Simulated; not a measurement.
# What strain does to Na2Te (antifluorite)

Na2Te built on the antifluorite prototype, relaxed with r2SCAN. The symmetry is Fm-3m (No. 225, cubic); a = 7.278 Å in the conventional setting, 32.13 Å³ an atom. Around Te lie 8 Na at 3.15 Å; around Na lie 4 Te at 3.15 Å.

The axes x, y and z are those of this cell:
```yaml
crystal:
  lattice:
    - [0.00000, 3.63908, 3.63908]
    - [3.63908, 0.00000, 3.63908]
    - [3.63908, 3.63908, 0.00000]
  atoms:
    - { symbol: Te, position: [0.00000, 0.00000, 0.00000] }
    - { symbol: Na, position: [0.25000, 0.25000, 0.25000] }
    - { symbol: Na, position: [0.75000, 0.75000, 0.75000] }
```

Unstrained: With PBE the gap is 2.088 eV and direct, at Γ. The r2SCAN gap is direct at Γ: 2.668 eV. With HSE06 the gap is 2.886 eV and direct, at Γ. Meshes: PBE 6×6×6, r2SCAN 6×6×6, HSE06 4×4×4. Strains are changes of length per length. After each strain the atoms were relaxed again with r2SCAN within the symmetry that the strain leaves, so tilts or polar shifts that break it weren't tested; points keep the names that they have in the unstrained zone. The values are computed, spin-unpolarised, and not measurements.

Changes of the least gap in eV (an overlap counts as a negative gap):
```
                                                                   strain  volume change (%)  space group     PBE  r2SCAN   HSE06  energy rise, r2SCAN (meV/atom)
                                              uniaxial +4.0 % along [111]               +4.0         R-3m  -0.149  -0.161  -0.163                             5.7
epitaxial +1.5 % in the plane normal to [111], free normal strain -0.78 %               +2.2         R-3m  -0.103  -0.110  -0.111                             1.8
             epitaxial -5.0 % in the xy plane, free normal strain +3.91 %               -6.2       I4/mmm  +0.061  +0.076  +0.077                            21.0
                                         isotropic -1.0 % on every length               -3.0        Fm-3m  +0.081  +0.089  +0.090                             2.0
```

Uniaxial +4.0 % along [111], other directions held. HSE06: the gap goes from 2.886 to 2.723 eV (-0.163 eV); with r2SCAN the top three valence levels at Γ, degenerate before, become 2+1 from the top over 113 meV. Stress change with r2SCAN, compression positive: xx -0.73, yy -0.73, zz -0.73, xy -0.32, xz -0.32, yz -0.32 GPa.

Epitaxial +1.5 % in the plane normal to [111], free normal strain -0.78 %. HSE06: the gap goes from 2.886 to 2.775 eV (-0.111 eV); with r2SCAN the top three valence levels at Γ, degenerate before, become 1+2 from the top over 66 meV. Stress change with r2SCAN, compression positive: xx -0.43, yy -0.43, zz -0.43, xy +0.19, xz +0.19, yz +0.19 GPa.

Epitaxial -5.0 % in the xy plane, free normal strain +3.91 %. HSE06: the gap goes from 2.886 to 2.963 eV (+0.077 eV); least and direct gap lie within 0.04 eV, so its kind isn't settled; with r2SCAN the top three valence levels at Γ, degenerate before, become 2+1 from the top over 221 meV. Stress change with r2SCAN, compression positive: xx +2.18, yy +2.18, zz 0.00 GPa.

Isotropic -1.0 % on every length. HSE06: the gap goes from 2.886 to 2.976 eV (+0.090 eV). Stress change with r2SCAN, compression positive: xx +0.67, yy +0.67, zz +0.67 GPa. For HSE06, dE_g/d ln V = -3.0 eV over this step.

Spin-orbit coupling is left out, which matters wherever the heavy atoms make up the band edges.

The meshes of the hybrids are coarse, so their gaps aren't converged to the digits shown.

The splittings at Γ are without spin-orbit coupling, which regroups them where it is of like size or larger.

Wall-clock times with 3 atoms in the input: PBE single point (5 runs), 2.5 to 4.3 s each; r2SCAN single point (5 runs), 6.3 to 11 s each; HSE06 single point (5 runs), 69 to 93 s each. They ran on 2 threads of Arm Neoverse N1. Launch command: `dft run input.yaml --threads 2 --pin off --max-ram 2211MiB --backend cpu --events-out ev --progress --plain --runs-dir out`. The times give a sense of scale, and aren't a controlled comparison. The hosts were shared, and the program was a development build.
